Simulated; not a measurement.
Computed with an electronic-structure code, DFT PBE, scalar-relativistic, plane waves, PAW. Settings: cutoff 420 eV, Γ-centred meshes spaced at most about 0.3 Å⁻¹, and about 0.25 Å⁻¹ or finer for metals (2π included), Gaussian smearing. No spin polarisation.

All energies are static (0 K, no zero-point motion).

Two forms of La₃O were relaxed alike.

A.

```xyz
4
Lattice="-2.9267 2.9267 2.9267 2.9267 -2.9267 2.9267 2.9267 2.9267 -2.9267" Properties=species:S:1:pos:R:3 pbc="T T T"
La    2.9267    0.0000    0.0000
La    0.0000    2.9267    0.0000
La    0.0000    0.0000    2.9267
O     0.0000    0.0000    0.0000
```

B.

```xyz
8
Lattice="6.0044 0.0000 0.0000 0.0000 6.0044 0.0000 0.0000 0.0000 6.0044" Properties=species:S:1:pos:R:3 pbc="T T T"
La    1.5011    0.0000    3.0022
La    4.5033    0.0000    3.0022
La    0.0000    3.0022    1.5011
La    0.0000    3.0022    4.5033
La    3.0022    4.5033    0.0000
La    3.0022    1.5011    0.0000
O     0.0000    0.0000    0.0000
O     3.0022    3.0022    3.0022
```

**Question.** Which form is favoured at zero pressure, and by what margin per atom?

**Answer.** A is lower, by 187 meV/atom. A has space group Im-3m (No. 229), 25.1 Å³/atom and no gap on its mesh; B has space group Pm-3n (No. 223), 27.1 Å³/atom and no gap. Counting La atoms around O (those within 1.25 times the shortest such distance or 1.15 times the sum of covalent radii; the shortest distance is added where it is long for a bond), A has O 6 and B has O 12 from 3.4 Å. The denser one is the lower, and pressure would at first widen the difference. In A, around La lie 2 O at 2.93 Å, 4 La at 2.93 Å, 4 O at 4.14 Å and 8 La at 4.14 Å; O is surrounded by 6 La at 2.93 Å. In B, La is surrounded by 2 La at 3.00 Å, 4 O at 3.36 Å and 8 La at 3.68 Å; O is surrounded by 12 La at 3.36 Å. Both come from invented guesses. The lowest form computed isn't among them: it has space group P6_3/mcm (No. 193), 28.9 Å³/atom and lies 1.05 eV/atom below the best shown.

In Im-3m an odd number of electrons in the primitive cell allows no gap without spin; a larger cell or a magnetic state could open one. A magnetic state wasn't ruled out in cells without spin, among them Im-3m. Cells relaxed within their symmetry can be saddle points. Some types were kept out of the candidates beforehand, so the set may lack a known form.

The preference for A probably comes from its La–O contacts. Oxygen has six La neighbours at 2.93 Å, against twelve at 3.36 Å in B, and the shorter contacts give stronger electrostatic attraction and O 2p–La 5d mixing. Even so, 2.93 Å is long for a La–O bond, while the shortest La–La distances in both forms are well below those in lanthanum metal. Each framework thus leaves oxygen underbonded and squeezes the large La cores together, which fits their position far above the P6_3/mcm form. That form is also the least dense of the three, so the link between density and low energy seen in the pair doesn't extend to it.

Metallic character is expected at this composition: oxide ions take up only a minority of the La valence electrons, and the rest remain in La 5d/6s-derived bands. The 187 meV/atom therefore ranks two unfavourable arrangements and doesn't identify a likely structure for La₃O; stability against separation into lanthanum metal and La₂O₃ remains untested.
